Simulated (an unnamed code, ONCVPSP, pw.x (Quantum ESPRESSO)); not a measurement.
## What a changed setting does to a pw.x run (fcc W)

Potential: optimised norm-conserving Vanderbilt (ONCV), ONCVPSP 4.0.1.1 (patched build), PBEsol; core [Kr] 4d10 4f14, reference 5s2 5p6 5d4 6s2; waves: 5s+6s: rc 1.75 bohr, ncon 4, nbas 8, qcut 9 1/bohr, 2 projectors; 5p: rc 1.50 bohr, ncon 3, nbas 6, qcut 8.4 1/bohr, 3 projectors, debl 3.4 Ha; 5d: rc 1.90 bohr, ncon 4, nbas 8, qcut 5.9 1/bohr, 1 projector; local part: polynomial inside 0.95 bohr (lpopt 5, dvloc0 6 Ha); core correction: Teter function, fcfact 5, rcfact 1.55.

The reference run (k-mesh 14³, cutoffs 70/280 Ry, Fermi–Dirac 0.01 Ry, mixing_beta 0.4, conv_thr 1e-9, no spin) gives -3.76 GPa at 15.995 Å³/atom, where all-electron LAPW gives 0.14 GPa. This run, with its own iteration cap, changes input_dft to pbee, a wrong or extreme entry chosen on purpose.

```
&control
  calculation='scf', prefix='x', pseudo_dir='./', outdir='./tmp', tstress=.true., disk_io='none'
/
&system
  ibrav=0, nat=1, ntyp=1, ecutwfc=70, ecutrho=280, nbnd=15,
  occupations='smearing', smearing='fd', degauss=0.01, input_dft='pbee'
/
&electrons
  conv_thr=1e-09, mixing_beta=0.4, electron_maxstep=70
/
ATOMIC_SPECIES
W 1.0 W.UPF
CELL_PARAMETERS angstrom
  0.00000000 1.99979164 1.99979164
  1.99979164 0.00000000 1.99979164
  1.99979164 1.99979164 0.00000000
ATOMIC_POSITIONS crystal
W 0.0000 0.0000 0.0000
K_POINTS automatic
14 14 14 0 0 0
```

```bash
pw.x < W.scf.in > W.scf.out
```

Task: How does the run end?

Result: It converges in 9 iterations; the free energy moves by +547.15 eV/atom and the pressure by +267.38 GPa. The name is a misspelling that pw.x reads only in part, so most of exchange and correlation is missing and the result is not meaningful.

```
Exchange-correlation= PBEE
     Message from routine setup:
     using ibrav=0 with symmetry is DISCOURAGED, use correct ibrav instead
     lattice parameter (alat)  =       5.3444  a.u.
     unit-cell volume          =     107.9396 (a.u.)^3
     number of electrons       =        14.00
     number of Kohn-Sham states=           15
     kinetic-energy cutoff     =      70.0000  Ry
     charge density cutoff     =     280.0000  Ry
     scf convergence threshold =      1.0E-09
     Exchange-correlation= PBEE
     number of k points=   104  Fermi-Dirac smearing, width (Ry)=  0.0100
     iteration #  1     ecut=    70.00 Ry     beta= 0.40
     total energy              =    -118.21806747 Ry
     estimated scf accuracy    <       1.00115982 Ry
     iteration #  2     ecut=    70.00 Ry     beta= 0.40
     total energy              =    -118.22887298 Ry
     estimated scf accuracy    <       0.11286724 Ry
     iteration #  3     ecut=    70.00 Ry     beta= 0.40
     total energy              =    -118.26120232 Ry
     estimated scf accuracy    <       0.00041964 Ry
     [... 3 iterations left out ...]
     iteration #  7     ecut=    70.00 Ry     beta= 0.40
     total energy              =    -118.26138227 Ry
     estimated scf accuracy    <          2.6E-09 Ry
     iteration #  8     ecut=    70.00 Ry     beta= 0.40
     total energy              =    -118.26138227 Ry
     estimated scf accuracy    <          1.2E-09 Ry
     iteration #  9     ecut=    70.00 Ry     beta= 0.40
     the Fermi energy is    37.8591 ev
!    total energy              =    -118.26138227 Ry
     estimated scf accuracy    <          7.8E-11 Ry
     smearing contrib. (-TS)   =      -0.00387052 Ry
     The total energy is F=E-TS. E is the sum of the following terms:
     one-electron contribution =     -11.42487997 Ry
     hartree contribution      =      12.41767568 Ry
     xc contribution           =      -0.35389912 Ry
     ewald contribution        =    -118.89640834 Ry
     convergence has been achieved in   9 iterations
          total   stress  (Ry/bohr**3)                   (kbar)     P=     2636.20
     Message from routine punch:
     Nothing written, as per user request (disk_io='none')
```

The run took about 10 s on one core of a shared host (AMD EPYC 9R45 96-Core Processor, 96 threads, 376 GiB, load 36).

Quantum ESPRESSO was version 7.5.
